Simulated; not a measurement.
## Charge transition levels of an added Li started as a split pair with a Li atom in rocksalt LiF

Supercell of 65 atoms (a = 8.015 Å, b = 8.015 Å, c = 8.015 Å, α = 90.00°, β = 90.00°, γ = 90.00°), the single k point (¼, ¼, ¼) without its symmetry partners, the program with PAW and plane waves, without spin–orbit coupling. Each charge state was relaxed with PBEsol; other functionals are single points on PBEsol atoms; where several starts ran, each row takes the lowest. The valence top and gap of the host come from its small cell on a dense mesh, with the band extrema sought between the mesh points, lined up by the mean potential. Energies hold the monopole and alignment terms (assumed dielectric constant 9.0) and put the Fermi level at the host's valence top.

PBEsol (host gap 9.05 eV):

```
charge  energy less that of q = +1 (eV)  moment (μB)  nearest atoms to the placed atom or the middle of the vacant sites (Å)
    +1                            0.000  0 (no spin)                         F 1.83, F 1.83, F 1.83, Li 2.13, F 2.26, F 2.26
     0                            8.781          1.0                       F 1.76, F 1.76, F 1.76, Li 2.17, Li 2.25, Li 2.28
    −1                           17.416  0 (no spin)                         F 1.87, F 1.87, F 1.94, Li 2.23, F 2.35, F 2.35
```

(1) Where do the PBEsol transition levels lie? A level (q/q′) is [E(q′) − E(q)]/(q − q′).

HSE06 (host gap 11.54 eV):

```csv
charge,energy less that of q = +1 (eV),moment (μB),nearest atoms to the placed atom or the middle of the vacant sites (Å)
+1,0.000,0 (no spin),"F 1.83, F 1.83, F 1.83, Li 2.13, F 2.26, F 2.26"
0,10.642,1.0,"F 1.76, F 1.76, F 1.76, Li 2.17, Li 2.25, Li 2.28"
−1,20.942,0 (no spin),"F 1.87, F 1.87, F 1.94, Li 2.23, F 2.35, F 2.35"
```

(2) Where do the HSE06 transition levels lie? A level (q/q′) is [E(q′) − E(q)]/(q − q′).

(3) By HSE06 the formation energies against the elements at the valence top are -5.81 eV (q = +1), 4.83 eV (q = 0), 15.13 eV (q = −1). Which of these states is stable with the Fermi level 8.65 eV above the valence top?

Each state relaxed from few starts and may have missed a lower structure; the structure can change with the charge, also beyond the atoms listed.

Results:

(1) Among the charges computed, from the valence top: (+1/−1) at 8.71 eV. The state 0 is never the lowest among those computed.

(2) Among the charges computed, from the valence top: (+1/−1) at 10.47 eV. The state 0 is never the lowest among those computed.

(3) E(q) + q·E_F gives 2.84 eV (q = +1), 4.83 eV (q = 0), 6.48 eV (q = −1), so q = +1 (charges beyond the list could lie lower).

The added lithium is a donor that gives up its valence electron over most of the gap, leaving closed-shell Li⁺ among the fluoride ions. Both functionals put the (+1/−1) level high in the gap, because added electrons must enter states probably derived from Li 2s, close in character to the conduction band, rather than the deep F 2p shell. The missing neutral window means negative-U behaviour: among the states computed, two neutral defects lower their energy by disproportionating, so electron pairing and lattice relaxation together outweigh the repulsion between the electrons. The HSE06 gap is still well below the measured one, probably because its screened exchange is too weak for so poorly screening a crystal, so the level's depth below the conduction band remains uncertain. The negative formation energy of the +1 state at the valence top shows that, in equilibrium with lithium metal, so low a Fermi level could not be maintained: donors would form and push it up. Whether the electrons of the −1 state are truly bound at the defect cannot be judged from energies and distances alone.

Wall times: PBEsol single point (5 runs), 0.3 to 11 s each on 7 to 8 threads, plus one NVIDIA GB300 GPU for one of the runs; HSE06 single point (8 runs), 4.6 s to 3.3 min each on 7 to 8 threads, plus one NVIDIA GB300 GPU for 2 of the runs; PBEsol relaxation (3 runs, 65 atoms), 9.8 s to 1.8 min each on 7 to 8 threads, plus one NVIDIA GB300 GPU for one of the runs. They ran on 7 to 8 threads of Arm Neoverse V2 (where recorded), plus one NVIDIA GB300 GPU for 4 of the runs. Launch command of the longest: `dft run in.yaml --threads 7 --pin off --max-ram 13300MiB --runs-dir r --events-out ev --progress --plain`. Each time covers all that its run computed. Some machines were shared, so the times are rough. The program was a development build.
